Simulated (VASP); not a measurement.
A run of VASP 6.6.1:

The input POSCAR:

```
HgS
1.0
    3.8423700000      0.0000000000      0.0000000000
   -1.9211800000      3.3275900000      0.0000000000
    0.0000000000      0.0000000000      3.4917800000
Hg S
1 1
Direct
    0.0000000000      0.0000000000      0.0000000000
    0.3333300000      0.6666700000      0.5000000000
```

The input INCAR.step1:

```
SYSTEM = HgS
ALGO = Normal
EDIFF = 1E-7
ENCUT = 520
GGA = 91
ISIF = 2
ISMEAR = -1
LASPH = .TRUE.
LCHARG = .TRUE.
LREAL = .FALSE.
LWAVE = .FALSE.
NBANDS = 16
NELM = 80
PREC = Accurate
SIGMA = 0.05
```

KPOINTS.step1

```
k-points
0
G
  8 8 8
  0 0 0
```

Contents of INCAR.step2:

```
SYSTEM = HgS
ALGO = Normal
EDIFF = 1E-7
ENCUT = 520
GGA = 91
ICHARG = 11
ISIF = 2
ISMEAR = 0
LASPH = .TRUE.
LCHARG = .FALSE.
LREAL = .FALSE.
LWAVE = .FALSE.
NBANDS = 16
NELM = 80
PREC = Accurate
SIGMA = 0.05
```

The input KPOINTS.step2:

```
path GMKGALHA,LM,KH
20
line-mode
reciprocal
 0.0000000000  0.0000000000  0.0000000000  G
 0.5000000000  0.0000000000  0.0000000000  M

 0.5000000000  0.0000000000  0.0000000000  M
 0.3333333333  0.3333333333  0.0000000000  K

 0.3333333333  0.3333333333  0.0000000000  K
 0.0000000000  0.0000000000  0.0000000000  G

 0.0000000000  0.0000000000  0.0000000000  G
 0.0000000000  0.0000000000  0.5000000000  A

 0.0000000000  0.0000000000  0.5000000000  A
 0.5000000000  0.0000000000  0.5000000000  L

 0.5000000000  0.0000000000  0.5000000000  L
 0.3333333333  0.3333333333  0.5000000000  H

 0.3333333333  0.3333333333  0.5000000000  H
 0.0000000000  0.0000000000  0.5000000000  A

 0.5000000000  0.0000000000  0.5000000000  L
 0.5000000000  0.0000000000  0.0000000000  M

 0.3333333333  0.3333333333  0.0000000000  K
 0.3333333333  0.3333333333  0.5000000000  H
```

Potentials or basis: VASP PAW PBE potentials, release 64 (Hg, S).

The run is started by

```sh
$ cat potpaw_PBE.64/Hg/POTCAR potpaw_PBE.64/S/POTCAR > POTCAR
$ cp INCAR.step1 INCAR
$ cp KPOINTS.step1 KPOINTS
$ mpirun -np 1 vasp_std > vasp.out
$ cp INCAR.step2 INCAR
$ cp KPOINTS.step2 KPOINTS
$ mpirun -np 1 vasp_std > vasp.out
```

Hardware: 1 thread of Intel(R) Xeon(R) Platinum 8488C (Sapphire Rapids), on a shared host.

Problem. How long does it take, and how much memory?

Solution. It took 2.1 min on 1 thread of Intel(R) Xeon(R) Platinum 8488C (Sapphire Rapids) (shared host), peak memory 0.25 GiB. Counts: scf iterations 7, k points 180.
